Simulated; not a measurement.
## Is this ZnCdS2 stable against decomposition?

The calculation used DFT PBE, scalar-relativistic, plane waves, PAW. All cells share a 420 eV cutoff and Γ-centred k meshes spaced at most about 0.3 Å⁻¹ (2π included). No spin polarisation.

Energies over the elements count from the elements' standard structures at the same level, with no fitted energy shifts.

Temperature and zero-point effects are left out. The reference form of S is held partly by dispersion forces, which this level lacks.

The competitors are the elements and 10 reference phases of this chemical system (from databases or known types, among them Cd2S, CdS, CdS2, Zn3Cd, Zn3CdS4, ZnCd3S4, ZnCdS2, ZnS), relaxed at the same level; other known phases may be missing.

The candidate was reached from: Zn and Cd ordered on zinc blende sites.

```
Zn Cd S
1.0
     2.00392    1.15696    6.61381
    -2.00392    1.15696    6.61381
     0.00000   -2.31392    6.61381
Zn Cd S
1 1 2
Direct
  0.50017 0.50017 0.50017
  0.99829 0.99829 0.99829
  0.86958 0.86958 0.86958
  0.38196 0.38196 0.38196
```

Problem. Is it stable, and against what?

Solution. Not stable. Its formation energy is -0.710 eV/atom. The lowest competing mixture at this composition is this:

| phase | space group | source | share of atoms | ΔE_f (eV/atom) |
| --- | --- | --- | --- | --- |
| CdS | P6_3mc (No. 186) | COD | 0.5000 | -0.660 |
| ZnS | F-43m (No. 216) | COD | 0.5000 | -0.822 |

The mixture lies at -0.741 eV/atom, and the candidate lies 31 meV/atom above it (32 meV/atom from unrounded values). The candidate matches no cell in the subsets of the Crystallography Open Database and the Materials Project at hand. Such a margin is small enough for a metastable phase. Whether it is a true minimum wasn't tested by phonons.
